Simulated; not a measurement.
Crystal: TePt.

```xyz
2
Lattice="3.9549 0.0000 0.0000 -1.9774 3.4250 0.0000 0.0000 0.0000 3.8598" Properties=species:S:1:pos:R:3 pbc="T T T"
Pt    0.0000    0.0000    0.0000
Te    1.9774    1.1417    1.9299
```

Measurements of this composition are mostly on another form, of space group No. 166.

| Item | Value |
| --- | --- |
| Program | unnamed code |
| Task | relaxation of cell and atoms |
| Functional | r2SCAN |
| Potentials or basis | built-in PAW |
| Cutoff | 500 eV (not typed: the program's choice for these potentials) |
| k mesh | 8 × 8 × 7 |
| Occupations | fermi-dirac, width 0.05 eV |
| Spin | no spin polarisation |

At the start: volume 26.14 Å³/atom.

Question: How do energy, volume and symmetry change on relaxing?

Answer: It ends after 7 steps and the volume is 22.20 Å³/atom (-15.1 %); space group P-6m2 (No. 187, to 0.05 Å).

The path:
| step | energy change (eV) | largest force (eV/Å) | volume (Å³) |
| --- | --- | --- | --- |
| 1 | 0.0000 | 0.0000 | 52.28 |
| 2 | -0.3780 | 0.0000 | 46.50 |
| 3 | -0.4225 | 0.0000 | 43.09 |
| 4 | -0.4355 | 0.0000 | 44.42 |
| 5 | -0.4359 | 0.0000 | 44.39 |
| 6 | -0.4360 | 0.0000 | 44.40 |
| 7 | -0.4349 | 0.0000 | 44.40 |

Final structure:
```
Pt Te
1.0
     3.83972    0.00000    0.00000
    -1.91986    3.32529    0.00000
     0.00000    0.00000    3.47711
Pt Te
1 1
Cartesian
  0.0000 0.0000 0.0000
  1.9199 1.1084 1.7386
```

Caveat: the volume moved by over 15 %; the plane-wave basis is chosen anew once the cell has moved, so the energies of steps on either side of that aren't comparable; the PAW data sets come from PBE, with cores solved anew for the run's functional, which leaves a small shift of forces and pressure.

The r2SCAN cell relaxation behind this (2 atoms in its input) took 52 s on 2 threads of Arm Neoverse V1, with a peak memory of 0.5 GiB. Command: `dft run input.yaml --threads 2 --pin off --max-ram 5632MiB --backend cpu --events-out ev --progress --plain --runs-dir out`. The host was shared with other jobs. The program was a development build.
